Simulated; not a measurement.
Level of theory: DFT PBE, scalar-relativistic, plane waves, PAW. Each cell gets a short relaxation within its symmetry: 420 eV, a coarse mesh through Γ, smearing of 0.15 eV, at most 16 steps to 0.08 eV/Å and 0.8 GPa. Magnetic atoms start with parallel moments. Energies are free energies per atom, good to about 0.1 eV/atom between metallic cells, end volumes are rough, and groups of ends are read at 0.1 Å.

Two trial cells of GdN, not yet relaxed:

A.

```yaml
crystal:
  lattice:
    - [1.64727, -2.36626, 0.00000]
    - [1.64727, 2.36626, 0.00000]
    - [0.00000, 0.00000, 4.55401]
  atoms:
    - { symbol: Gd, position: [0.00000, 0.00000, 0.00000] }
    - { symbol: N, position: [0.50000, 0.50000, 0.50000] }
```

B.

```yaml
crystal:
  lattice:
    - [3.50240, 0.00000, 0.00000]
    - [-1.60555, 3.12391, 0.00000]
    - [-1.37754, -0.92341, 3.78030]
  atoms:
    - { symbol: Gd, position: [0.00000, 0.50000, 0.50000] }
    - { symbol: N, position: [0.00000, 0.50000, 0.00000] }
```

Question: Compare their energies before and after the relaxation.

Answer: As given, B is lower by 0.95 eV/atom. Relaxed, B is lower by 0.67 eV/atom, so the order holds. A goes from Cmmm at 17.8 Å³/atom to Cmmm at 16.2 Å³/atom and gains 1.98 eV/atom. B goes from P-1 at 20.7 Å³/atom to Fm-3m at 15.4 Å³/atom and gains 1.70 eV/atom. The closest pair in A goes from Gd–N at 2.81 Å to Gd–N at 2.40 Å. The closest pair in B goes from Gd–N at 2.06 Å to Gd–N at 2.49 Å. At the end: counting N atoms around Gd (those within 1.25 times the shortest such distance or 1.15 times the sum of covalent radii), A has Gd 4 and B has Gd 6.

The 4f shell of Gd is treated without a Hubbard U, which places its levels poorly. Other magnetic orders may lie lower.

Time and hardware: of two of the runs behind this (PBE cell relaxation; inputs of 2 atoms), the shorter took 32 s of wall time and the longer 86 s, on one thread of Intel Xeon Platinum 8259CL (Skylake/Cascade Lake). Launch command: `dft run input.yaml --threads 1 --pin off --max-ram 2560MiB --backend cpu --events-out ev --progress --plain --runs-dir out`. The hosts were shared, so the times are rough. The program was a development build.
